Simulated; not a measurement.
## Relaxing caesium (simple cubic)

These are results of DFT, PBE, plane waves (420 eV) with PAW, scalar-relativistic, not measurements.

k-point mesh 7×7×7, Fermi-Dirac smearing 0.1 eV, no spin polarisation. Cell and atoms relax.

Starting structure:

```xyz
1
Lattice="4.9226 0.0000 0.0000 0.0000 4.9226 0.0000 0.0000 0.0000 4.9226" Properties=species:S:1:pos:R:3 pbc="T T T"
Cs    0.0000    0.0000    0.0000
```

Q: What cell does the relaxation end in?

A: Pm-3m with a = 5.034 Å; 127.60 Å³ per atom against 119.28 at the start (7.0 %).

Q: How much energy does the relaxation gain?

A: 3.3 meV per atom.

Path of the relaxation (the plane waves are chosen anew near the end, which can shift the energy a little):

| step | E − E(final) (meV/atom) | V (Å³/atom) | P (GPa) | max force (eV/Å) |
| --- | --- | --- | --- | --- |
| 0 | 3.30 | 119.284 | 0.12 | 0.000 |
| 1 | 2.85 | 119.898 | 0.11 | 0.000 |
| 2 | 0.01 | 127.604 | 0.01 | 0.000 |
| 3 | 0.00 | 127.604 | 0.01 | 0.000 |

Time and hardware: the PBE relaxation behind this took 7.5 s (wall time) on one thread (processor not recorded). The program was a development build.
